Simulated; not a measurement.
Crystal: TiTe.

```xyz
2
Lattice="0.0000 3.0501 3.0501 3.0501 0.0000 3.0501 3.0501 3.0501 0.0000" Properties=species:S:1:pos:R:3 pbc="T T T"
Ti    3.0501    3.0501    3.0501
Te    0.0000    0.0000    0.0000
```

The cell comes from a database or a generator and needn't be the stable form of this composition.

| Quantity | Value |
| --- | --- |
| Program | unnamed code |
| Task | single point |
| Functional | PBE |
| Potentials or basis | built-in PAW |
| Cutoff | 420 eV (not typed: the program's choice for these potentials) |
| k mesh | 8 × 8 × 8 |
| Occupations | fermi-dirac, width 0.05 eV |
| Spin | no spin polarisation |

On this cell: pressure -10.7 GPa; largest force zero by symmetry; band gap on the k mesh none (metal or under the smearing width).

The same run follows on a disturbed copy (atoms moved at random, drawn with an rms of 0.05 Å):

```
Ti Te
1.0
     0.00000    3.05007    3.05007
     3.05007    0.00000    3.05007
     3.05007    3.05007    0.00000
Ti Te
1 1
Cartesian
  3.0281 3.0621 3.0404
  0.0193 0.0130 0.0307
```

Task: What does the disturbed cell give?

Result: The energy (extrapolated to zero smearing) moves by -0.3 meV/atom; pressure -10.6 GPa; largest force 0.010 eV/Å; band gap on the k mesh none (metal or under the smearing width).

Forces on the atoms (eV/Å):
```
Ti  -0.007  0.000 -0.007
Te   0.007  0.000  0.007
```

Stress tensor (GPa, compression positive):
```
-10.57   0.00   0.01
  0.00 -10.67   0.00
  0.01   0.00 -10.58
```

Cost: of two timed runs behind this (PBE single point; inputs of 2 atoms), the shorter took 1.4 s of wall time and the longer 16 s, on one thread of Intel Xeon at 2.3 GHz. Launch command: `dft run input.yaml --threads 1 --pin off --max-ram 3584MiB --backend cpu --events-out ev --progress --plain --runs-dir out`. The hosts were shared with other jobs. The program was a development build.
